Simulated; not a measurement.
**Single run: YbGe2Ru2**

The command:

```bash
dft run input.yaml --threads 1 --pin off --max-ram 2560MiB --backend cpu --events-out ev --progress --plain --runs-dir out
```

The input file (plane waves):

```yaml
crystal:
  lattice:
    - [0.000614, 4.199351, -0.089217]
    - [4.178659, 0.000614, 0.02663]
    - [2.058591, 2.203991, -4.894414]
  atoms:
    - { symbol: Ge, position: [0.3416, 0.396774, 0.215775] }
    - { symbol: Ge, position: [0.623971, 0.590522, 0.757104] }
    - { symbol: Yb, position: [0.972425, 0.94098, 0.015145] }
    - { symbol: Ru, position: [0.742177, 0.261016, 0.497723] }
    - { symbol: Ru, position: [0.284026, 0.731959, 0.505168] }
kpoints:
  mp_grid: { grid: [0, 5, 4], shift: [0.5, 0.0, 0.0] }
magnetization:
  spin_polarized: true
scf:
  occupations: { method: gaussian, width: 0.0114 }
  max_iter: 100
hamiltonian:
  pseudopotentials: { kind: paw }
  xc: pbe
  hubbard:
    projectors: all-electron-ortho-atomic
    sites:
      - { species: Ru, l: d, u_eff: 2.73 }
      - { species: Yb, l: f, u_eff: 5.06 }
basis:
  ecutwfc: 420
output:
  forces: true
  stress: true
  eigenvalues: true
```

Origin of the cell: a cell with some sites substituted, so it need not be a known compound.

Output:

```
Error: invalid value for `kpoints.mp_grid.grid`: each dimension must be in 1..=255
```

**Question.** Why did it fail?

**Answer.** It holds a mesh with a zero: `kpoints.mp_grid.grid` typed as [0, 5, 4]. The input was rejected before any iteration.

The run behind this (5 atoms in its input) lasted 0.18 s of wall time on one thread of Arm Neoverse V2. The host was shared, so the time is rough. The program was a development build.
